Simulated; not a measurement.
Computed with DFT PBE, scalar-relativistic, plane waves, PAW. All cells share a 420 eV cutoff and Γ-centred k meshes spaced about 0.3 Å⁻¹ or finer (0.25 for metals, 2π included). These runs have no spin polarisation.

A search over trial structures of Ti2As2S gave this relaxed cell.

```cif
data_structure
_symmetry_space_group_name_H-M 'P-3m1'
_symmetry_Int_Tables_number 164
_cell_length_a 3.5507
_cell_length_b 3.5507
_cell_length_c 8.3593
_cell_angle_alpha 90.000
_cell_angle_beta 90.000
_cell_angle_gamma 120.000
_cell_volume 91.27
loop_
_atom_site_label
_atom_site_type_symbol
_atom_site_symmetry_multiplicity
_atom_site_Wyckoff_symbol
_atom_site_fract_x
_atom_site_fract_y
_atom_site_fract_z
_atom_site_occupancy
Ti1 Ti 2 d 0.33333 0.66667 0.83097 1
As1 As 2 c 0.00000 0.00000 0.35555 1
S1 S 1 a 0.00000 0.00000 0.00000 1
```

Question: Is it a true minimum?

Answer: As far as tested, yes. The phonons on a 2×2×1 q mesh of the computed 5-atom cell show no imaginary mode. (Phonon run: 12×12×4 k mesh, Gaussian smearing of 0.10 eV.) After random moves of the atoms it relaxes back. The optical modes at Γ run from 97 to 321 cm⁻¹, and the highest mode on the mesh lies at 345 cm⁻¹. Ti is surrounded by 3 S at 2.49 Å and 3 As at 2.58 Å; around As lie 1 As at 2.42 Å, 3 Ti at 2.58 Å and 1 S at 2.97 Å; S is surrounded by 6 Ti at 2.49 Å and 2 As at 2.97 Å.

Phonons of metals hang on the k mesh and the smearing.

Wall times, where recorded: PBE cell relaxation (5 atoms), 2.3 min on one thread; PBE phonon run, 8.3 min on 3 threads. They ran on Intel Xeon at 2.5 GHz (Skylake/Cascade Lake). Launch command of the longer: `dft run input.yaml --threads 3 --pin off --max-ram 7680MiB --backend cpu --events-out ev --progress --plain --runs-dir out`. This isn't a like-for-like benchmark. The hosts were shared, and the program was a development build.
